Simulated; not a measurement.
**WO₂ at a changed volume: Quadrupolar parameters**

The cell is a refined structure from the COD, relaxed with PBE at fixed cell and then changed (volume scaled by 1.04, ions relaxed).

Space group P2_1/c (No. 14); a = 5.6367, b = 4.9631, c = 5.7389 Å, β = 120.44°.

```csv
site,Wyckoff,site symmetry,x,y,z
W,4e,1,0.7708,0.0061,0.7844
O5,4e,1,0.8883,0.7792,0.1210
O9,4e,1,0.6088,0.3006,0.9078
```

One atom of each set is listed.

The numbers come from a DFT calculation (PBE, plane waves and PAW, scalar-relativistic, collinear spin, 420 eV cutoff, Γ-centred 8×8×8 k-points, Fermi–Dirac smearing 0.05 eV). Start moments as typed (μB): 2 on each W, none on the rest.

Conventions: |V_zz| ≥ |V_yy| ≥ |V_xx|, η = (V_xx − V_yy)/V_zz, C_Q = eQV_zz/h. ν_Q = 3|C_Q|/[2I(2I − 1)].

17O: I = 5/2, Q = -25.58 mb. Nuclear quadrupole moments: year-2017 set (Pyykkö).

```
site  atoms                             first shell  C_Q (MHz)     η  ν_Q (MHz)
  O5      4  3 W at 1.99–2.03 Å; also 1 W at 3.24 Å      -2.29  0.61      0.343
  O9      4                      3 W at 2.03–2.11 Å       2.00  0.73      0.300
```

At O9 V_zz stands upright on the plane through its three neighbours (within 1°).

W has no stable isotope with a ground-state quadrupole moment in the table, so these sites are left out.

With no gap above 0.1 eV, as in a metal, the gradients converge slowly in k; expect changes of a tenth or more on a denser mesh. Without spin–orbit coupling the gradients at and beside W can be off by some per cent, at some sites by more. The start moments die out, and the run ends without spin.

The relaxation (3 steps) took 2.2 min of wall time (8.5 min of CPU time) and 2.7 GiB at its peak, on 4 threads of Arm Neoverse V2 (aarch64; 8 cores open to the job, memory cap 8.0 GiB, no GPU), a shared host with a load of 0.4 a core.
